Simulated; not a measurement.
# Relaxing Ag₃SBr

The calculation used DFT PBE, scalar-relativistic, plane waves, PAW. Cutoff 420 eV, Γ-centred k mesh, Gaussian smearing, no spin polarisation in the final step.

The start puts Ag₃SBr on the calcite structure type (R-3c, No. 167), with Br in place of Ca, S in place of C, Ag in place of O, at a guessed volume.

```
Ag S Br
1.0
     3.12073    1.80176    7.21562
    -3.12073    1.80176    7.21562
     0.00000   -3.60351    7.21562
Ag S Br
6 2 2
Direct
  0.51200 0.98800 0.25000
  0.25000 0.51200 0.98800
  0.98800 0.25000 0.51200
  0.48800 0.01200 0.75000
  0.75000 0.48800 0.01200
  0.01200 0.75000 0.48800
  0.25000 0.25000 0.25000
  0.75000 0.75000 0.75000
  0.00000 0.00000 0.00000
  0.50000 0.50000 0.50000
```

Cell and atoms relax at zero pressure; the relaxation can't lower the symmetry of the start. After a coarse first stage the cell is made exact in the group found at 0.06 Å.

The zero of energy is the elements' standard structures at the same level; no fitted shifts are applied.

Question: Which crystal results?

Answer: It keeps R-3c (No. 167), but not the shape of the type it started on. Conventional cell: a = 7.427 Å, c = 15.061 Å. Ag has 1 S at 2.41 Å and 2 Br at 2.81 Å; around S lie 3 Ag at 2.41 Å; Br has 6 Ag at 2.81 Å.

```cif
data_structure
_symmetry_space_group_name_H-M 'R-3c:H'
_symmetry_Int_Tables_number 167
_cell_length_a 7.4271
_cell_length_b 7.4271
_cell_length_c 15.0613
_cell_angle_alpha 90.000
_cell_angle_beta 90.000
_cell_angle_gamma 120.000
_cell_volume 719.50
loop_
_atom_site_label
_atom_site_type_symbol
_atom_site_symmetry_multiplicity
_atom_site_Wyckoff_symbol
_atom_site_fract_x
_atom_site_fract_y
_atom_site_fract_z
_atom_site_occupancy
Ag1 Ag 18 e 0.32464 0.00000 0.25000 1
S1 S 6 a 0.33333 0.66667 0.91667 1
Br1 Br 6 b 0.00000 0.00000 0.00000 1
```

Question: What are its volume, energy, density and gap?

Answer: The volume per atom is 23.98 Å³. The density is 6.03 g/cm³. The energy over the elements is 0.048 eV/atom. The gap on the 6×6×6 mesh is 0.07 eV.

The final run used a 6×6×6 mesh on its 10-atom cell and 0.01 eV smearing. Symmetry constrained the relaxation, so the result can be a saddle point.

Cost: 3 runs of about 4 core-minutes in all, on Intel Xeon Platinum 8259CL (Skylake/Cascade Lake) (shared hosts).